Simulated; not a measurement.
TeO2 — ¹⁷O NMR of the central transition

Cell: an entry of the Crystallography Open Database (COD), ions relaxed with PBE at fixed cell.

Space group P4_12_12 (No. 92); a = 4.7960, c = 7.6260 Å.

```
site  Wyckoff  site symmetry       x       y       z
  Te       4a            ..2  0.0197  0.0197  0.0000
   O       8b              1  0.1363  0.2538  0.1905
```

One atom of each set is listed.

Computed with an electronic-structure code: DFT, r2SCAN, plane waves and PAW, scalar-relativistic, 500 eV cutoff, Γ-centred 5×5×3 k-points, Fermi–Dirac smearing 0.02 eV.

¹⁷O has I = 5/2 and Q = -25.58 mb (Pyykkö 2018); at 18.8 T its Larmor frequency is ν₀ = 108.6 MHz. Only the quadrupole interaction is simulated: positions count from each site's isotropic chemical shift, and J coupling is left out, as are shift anisotropy and dipolar coupling, which fast spinning averages.

Simulated pattern of one O site (fast magic-angle spinning, Gaussian broadening 0.3 kHz):

```csv
offset (kHz),height
-9.367,0
-9.121,0
-8.875,5
-8.628,8
-8.382,9
-8.136,9
-7.889,9
-7.643,9
-7.397,10
-7.150,13
-6.904,24
-6.658,31
-6.411,32
-6.165,34
-5.919,37
-5.672,40
-5.426,45
-5.180,57
-4.933,96
-4.687,99
-4.441,79
-4.194,72
-3.948,69
-3.702,69
-3.455,71
-3.209,75
-2.963,87
-2.717,100
-2.470,84
-2.224,70
-1.978,62
-1.731,57
-1.485,53
-1.239,49
-0.992,47
-0.746,44
-0.500,38
-0.253,14
-0.007,1
0.239,0
```

**Question.** Which |C_Q| and η does the pattern imply?

**Answer.** The pattern spans 8.58 kHz before broadening and its centre of gravity is at -3.69 kHz, which fixes P_Q; the places of the horns and steps fix η. That gives P_Q = 8.18 MHz, |C_Q| = 7.87 MHz and η = 0.49. The sign of C_Q can't be read from the pattern.

At O V_zz points along the shorter of its two bonds, to Te (within 11°).

The largest force is 0.7 eV/Å, so the atoms aren't at the calculated equilibrium and relaxing them would move these values. Without spin–orbit coupling the gradients at and beside Te can be off by some per cent, at some sites by more.

Run time: the run behind this (12 atoms in its input) took 31 s of wall time on one thread of Arm Neoverse V2. The command was `dft run input.yaml --threads 1 --pin off --max-ram 2560MiB --backend cpu --events-out ev --progress --plain --runs-dir out`. The host was shared, and the program was a development build.
